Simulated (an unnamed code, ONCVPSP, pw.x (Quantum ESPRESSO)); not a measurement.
Equation-of-state test of one ONCV potential (I)

```json
{
 "Element": "iodine",
 "Generator": "ONCVPSP 4.0.1.1 (patched build)",
 "Type": "optimised norm-conserving Vanderbilt (ONCV)",
 "Functional": "PBE",
 "Relativity": "scalar-relativistic",
 "Frozen core": "[Ar] 3d10",
 "Valence charge": "25",
 "Reference configuration": "4s2 4p6 4d10 5s2 5p5",
 "Partial waves": "4s+5s: rc 1.30 bohr, ncon 4, nbas 8, qcut 11.8 1/bohr, 2 projectors; 4p+5p: rc 1.05 bohr, ncon 4, nbas 8, qcut 11.8 1/bohr, 2 projectors; 4d: rc 1.30 bohr, ncon 4, nbas 9, qcut 11.9 1/bohr, 1 projector",
 "Local potential": "polynomial inside 0.90 bohr (lpopt 1, dvloc0 0 Ha)",
 "Core correction": "Teter function, fcfact 1.75, rcfact 1.45"
}
```

Crystal test: sc I in pw.x 7.5, no spin, 10³ k-points, Fermi–Dirac smearing 0.01 Ry, cutoffs 150/600 Ry. The reference is all-electron LAPW (unnamed code) with the same functional, mesh and smearing; V0 and B0 come from Birch–Murnaghan fits to the pressures at five volumes. Errors are pseudo minus all-electron; Δ is the rms difference of the E(V) curves that follow from these fits, minima aligned, over ±6 % about the mean V0. Mesh and smearing are coarse, so the numbers serve the comparison and aren't converged zero-temperature values; the lattice is a test structure that the element need not adopt.

```json
{"V (Å³/atom)": "39.919", "P all-electron (GPa)": "1.25", "P pseudo (GPa)": "1.41"}
{"V (Å³/atom)": "40.969", "P all-electron (GPa)": "0.58", "P pseudo (GPa)": "0.74"}
{"V (Å³/atom)": "42.020", "P all-electron (GPa)": "0.01", "P pseudo (GPa)": "0.18"}
{"V (Å³/atom)": "43.071", "P all-electron (GPa)": "-0.47", "P pseudo (GPa)": "-0.30"}
{"V (Å³/atom)": "44.121", "P all-electron (GPa)": "-0.87", "P pseudo (GPa)": "-0.70"}
```

All-electron: a0 = 3.477 Å (V0 = 42.04 Å³/atom), B0 = 20.8 GPa.

Pseudopotential: mean pressure error (GPa): +0.17; a0 (Å): 3.487; a0 error (%): +0.28; B0 error (%): -5.3; Δ (meV/atom): 1.5.

At the middle volume, how do free energy and pressure move when the wave cutoff is lowered (ecutrho kept at four times it)?

```csv
cutoff (Ry),shift of F (meV/atom),shift of P (GPa)
68,+14511.7,-200.23
90,+2265.6,-47.37
120,+83.7,-3.49
```

Input at the middle volume:

```
&control
  calculation='scf', prefix='x', pseudo_dir='./', outdir='./tmp', tstress=.true., disk_io='low'
/
&system
  ibrav=0, nat=1, ntyp=1, ecutwfc=150, ecutrho=600, nbnd=21,
  occupations='smearing', smearing='fd', degauss=0.01
/
&electrons
  conv_thr=1e-09, mixing_beta=0.4, electron_maxstep=70
/
ATOMIC_SPECIES
I 1.0 I.UPF
CELL_PARAMETERS angstrom
  3.47657831 0.00000000 0.00000000
  0.00000000 3.47657831 0.00000000
  0.00000000 0.00000000 3.47657831
ATOMIC_POSITIONS crystal
I 0.0000 0.0000 0.0000
K_POINTS automatic
10 10 10 0 0 0
```

```bash
pw.x < I.scf.in > I.scf.out
```

Lines of the output:

```
Message from routine setup:
     using ibrav=0 with symmetry is DISCOURAGED, use correct ibrav instead
     lattice parameter (alat)  =       6.5698  a.u.
     unit-cell volume          =     283.5650 (a.u.)^3
     number of electrons       =        25.00
     number of Kohn-Sham states=           21
     kinetic-energy cutoff     =     150.0000  Ry
     charge density cutoff     =     600.0000  Ry
     scf convergence threshold =      1.0E-09
     Exchange-correlation= PBE
     number of k points=    56  Fermi-Dirac smearing, width (Ry)=  0.0100
     iteration #  1     ecut=   150.00 Ry     beta= 0.40
     total energy              =    -601.43105272 Ry
     estimated scf accuracy    <       0.00046734 Ry
     iteration #  2     ecut=   150.00 Ry     beta= 0.40
     total energy              =    -601.43113902 Ry
     estimated scf accuracy    <       0.00014078 Ry
     iteration #  3     ecut=   150.00 Ry     beta= 0.40
     total energy              =    -601.43115535 Ry
     estimated scf accuracy    <       0.00000826 Ry
     iteration #  4     ecut=   150.00 Ry     beta= 0.40
     total energy              =    -601.43115656 Ry
     estimated scf accuracy    <       0.00000018 Ry
     iteration #  5     ecut=   150.00 Ry     beta= 0.40
     total energy              =    -601.43115662 Ry
     estimated scf accuracy    <       0.00000006 Ry
     iteration #  6     ecut=   150.00 Ry     beta= 0.40
     total energy              =    -601.43115662 Ry
     estimated scf accuracy    <          2.6E-09 Ry
     iteration #  7     ecut=   150.00 Ry     beta= 0.40
     the Fermi energy is     6.6067 ev
!    total energy              =    -601.43115662 Ry
     estimated scf accuracy    <          1.6E-10 Ry
     smearing contrib. (-TS)   =      -0.00610284 Ry
     The total energy is F=E-TS. E is the sum of the following terms:
     one-electron contribution =    -512.66909706 Ry
     hartree contribution      =     234.26918946 Ry
     xc contribution           =     -53.10580438 Ry
     ewald contribution        =    -269.91934181 Ry
     convergence has been achieved in   7 iterations
          total   stress  (Ry/bohr**3)                   (kbar)     P=        1.77
```

The run at the middle volume (56 k-points, 7 iterations) took about 5.2 min on one core of a shared host (Neoverse-N1, 64 threads, 124 GiB, load 63).
